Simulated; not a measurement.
# From formation energies to a reaction energy: Mg3Cd2O5

Method: DFT PBE, scalar-relativistic, plane waves, PAW. Settings: cutoff 420 eV, Γ-centred meshes spaced at most about 0.3 Å⁻¹, and about 0.25 Å⁻¹ or finer for metals (2π included), Gaussian smearing. No spin polarisation.

Formation energies are uncorrected and refer to the elements' standard structures at the same level (O₂ as a molecule).

Temperature and zero-point effects are left out.

A trial structure of Mg3Cd2O5 (reached from: Mg and Cd ordered on rock salt sites; relaxed: space group R-3m (No. 166), a = 3.137 Å, c = 39.373 Å) has a formation energy of -1.961 eV/atom. At its composition the lowest mixture among the elements and 14 reference phases computed alike (others may be missing) consists of these:

```tsv
phase	source	ΔE_f (eV/atom)
CdO (Fm-3m)	textbook type	-1.010
MgO (Fm-3m)	Materials Project	-2.685
```

Question: Write the balanced decomposition and find its energy per atom, per formula unit and per mole of formula units.

Answer: Balancing Mg, Cd and O gives Mg3Cd2O5 → 2 CdO + 3 MgO. The left side holds 10 atoms, and the products take 4/10 (CdO) and 6/10 (MgO) of them. The mixture therefore lies at 4/10 × (-1.010) + 6/10 × (-2.685) = -2.015 eV/atom. The reaction energy is -2.015 − (-1.961) = -0.054 eV/atom. Times 10 atoms that is -0.540 eV per Mg3Cd2O5, and times 96.485 it is -52 kJ per mole of Mg3Cd2O5. Decomposition is downhill, so the trial structure is unstable against this mixture.
